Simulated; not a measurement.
Level of theory: DFT PBE, scalar-relativistic, plane waves, PAW. Settings: cutoff 420 eV, Γ-centred meshes spaced at most about 0.3 Å⁻¹, and about 0.25 Å⁻¹ or finer for metals (2π included), Gaussian smearing. No spin polarisation.

All energies are static (0 K, no zero-point motion).

Compare these two cells of In3Cl, each relaxed at this level.

A.

```cif
data_structure
_symmetry_space_group_name_H-M 'Fm-3m'
_symmetry_Int_Tables_number 225
_cell_length_a 7.5914
_cell_length_b 7.5914
_cell_length_c 7.5914
_cell_angle_alpha 90.000
_cell_angle_beta 90.000
_cell_angle_gamma 90.000
_cell_volume 437.48
loop_
_atom_site_label
_atom_site_type_symbol
_atom_site_symmetry_multiplicity
_atom_site_Wyckoff_symbol
_atom_site_fract_x
_atom_site_fract_y
_atom_site_fract_z
_atom_site_occupancy
In1 In 4 b 0.50000 0.00000 0.00000 1
In2 In 8 c 0.25000 0.75000 0.75000 1
Cl1 Cl 4 a 0.00000 0.00000 0.00000 1
```

B.

```cif
data_structure
_symmetry_space_group_name_H-M 'Pm-3m'
_symmetry_Int_Tables_number 221
_cell_length_a 4.8426
_cell_length_b 4.8426
_cell_length_c 4.8426
_cell_angle_alpha 90.000
_cell_angle_beta 90.000
_cell_angle_gamma 90.000
_cell_volume 113.56
loop_
_atom_site_label
_atom_site_type_symbol
_atom_site_symmetry_multiplicity
_atom_site_Wyckoff_symbol
_atom_site_fract_x
_atom_site_fract_y
_atom_site_fract_z
_atom_site_occupancy
In1 In 3 c 0.00000 0.50000 0.50000 1
Cl1 Cl 1 a 0.00000 0.00000 0.00000 1
```

**Question.** Which form is favoured at zero pressure, and by what margin per atom?

**Answer.** B is lower, by 19 meV/atom. A has the BiF3 (D0_3) type, space group Fm-3m (No. 225), 27.3 Å³/atom and no gap on its mesh; B has space group Pm-3m (No. 221), 28.4 Å³/atom and no gap. Counting In atoms around Cl (those within 1.25 times the shortest such distance or 1.15 times the sum of covalent radii; a plus sign parts nearer from farther groups; the shortest distance is added where it is long for a bond), A has Cl 8+6 from 3.3 Å and B has Cl 12 from 3.4 Å. The lower one is the more open, so pressure narrows the difference. In A, around In on a site of symmetry m-3m lie 8 In at 3.29 Å and 6 Cl at 3.80 Å; In on a site of symmetry -43m has 4 Cl at 3.29 Å, 4 In at 3.29 Å and 6 In at 3.80 Å; around Cl lie 8 In at 3.29 Å and 6 In at 3.80 Å. In B, In has 4 Cl at 3.42 Å and 8 In at 3.42 Å; Cl is surrounded by 12 In at 3.42 Å (long contacts). Both come from invented guesses. The lowest form computed isn't among them: it has space group P4/mmm (No. 123), 27.2 Å³/atom and lies 106 meV/atom below the best shown.

For metals, differences of a few meV/atom aren't resolved. Cells relaxed within their symmetry can be saddle points. Some types were kept out of the candidates beforehand, so the set may lack a known form.
